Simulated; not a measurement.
# RhPb2: the cost of one run

Program: an electronic-structure code. Level of theory: DFT PBE, scalar-relativistic, plane waves, PAW, unless a step names another level. These are calculated values, not measurements.

7 further runs of the same task are left out: 7 set aside as unsound or not needed.

## Step 1: The structure to begin with

It takes space group I4/mcm (No. 140, tetragonal). The conventional cell has a = 6.806 Å, b = 6.806 Å, c = 5.920 Å, α = 90.00°, β = 90.00°, γ = 90.00°. Rh (site symmetry 422) has 8 Pb at 2.94 Å and 2 Rh at 2.96 Å as nearest neighbours. Around Pb (site symmetry m2m) lie 4 Rh at 2.94 Å and 3 Pb at 3.19 to 3.38 Å.

As a file:

```cif
data_structure
_symmetry_space_group_name_H-M 'P 1'
_symmetry_Int_Tables_number 1
_cell_length_a 5.6498
_cell_length_b 5.6498
_cell_length_c 5.6498
_cell_angle_alpha 105.931
_cell_angle_beta 105.931
_cell_angle_gamma 116.811
_cell_volume 137.10
loop_
_atom_site_label
_atom_site_type_symbol
_atom_site_fract_x
_atom_site_fract_y
_atom_site_fract_z
_atom_site_occupancy
Rh1 Rh 0.75000 0.75000 0.00000 1
Rh2 Rh 0.25000 0.25000 0.00000 1
Pb1 Pb 0.16574 0.66574 0.83148 1
Pb2 Pb 0.66574 0.83426 0.50000 1
Pb3 Pb 0.83426 0.33426 0.16852 1
Pb4 Pb 0.33426 0.16574 0.50000 1
```

It came out lowest among 20 distinct ends of the trial cells. At a tolerance of 0.05 Å it has space group I4/mcm (No. 140).

## Step 2: Relaxing to 0.001 eV/Å, on the response runs' mesh and smearing

input.yaml reads:

```yaml
crystal:
  lattice:
    - [-3.4028534619, 3.4028534619, 2.9599499101]
    - [3.4028534619, -3.4028534619, 2.9599499101]
    - [3.4028534619, 3.4028534619, -2.9599499101]
  atoms:
    - { symbol: Rh, position: [0.75, 0.75, 0.0] }
    - { symbol: Rh, position: [0.25, 0.25, 0.0] }
    - { symbol: Pb, position: [0.1657395698, 0.6657395698, 0.8314791397] }
    - { symbol: Pb, position: [0.6657395698, 0.8342604302, 0.5] }
    - { symbol: Pb, position: [0.8342604302, 0.3342604302, 0.1685208603] }
    - { symbol: Pb, position: [0.3342604302, 0.1657395698, 0.5] }
basis:
  ecutwfc: 420
kpoints:
  mp_grid: { grid: [8, 8, 8] }
hamiltonian:
  xc: pbe
scf:
  occupations: { method: gaussian, width: 0.1 }
output:
  forces: true
  stress: true
  eigenvalues: true
relax:
  adjacent_minimum: "off"
  f_tol: 0.001
  max_steps: 60
  cell: { stress_tol: 0.01 }
```

Run with:

```console
$ dft run input.yaml --threads 3 --pin off --max-ram 7680MiB --backend cpu --events-out ev --progress --plain --runs-dir out
```

**Question.** How long does this run take on 3 threads of AMD EPYC 9R45 (Zen 5), shared host, and how much memory does it need?

About 12 s, with a peak of 0.75 GiB.
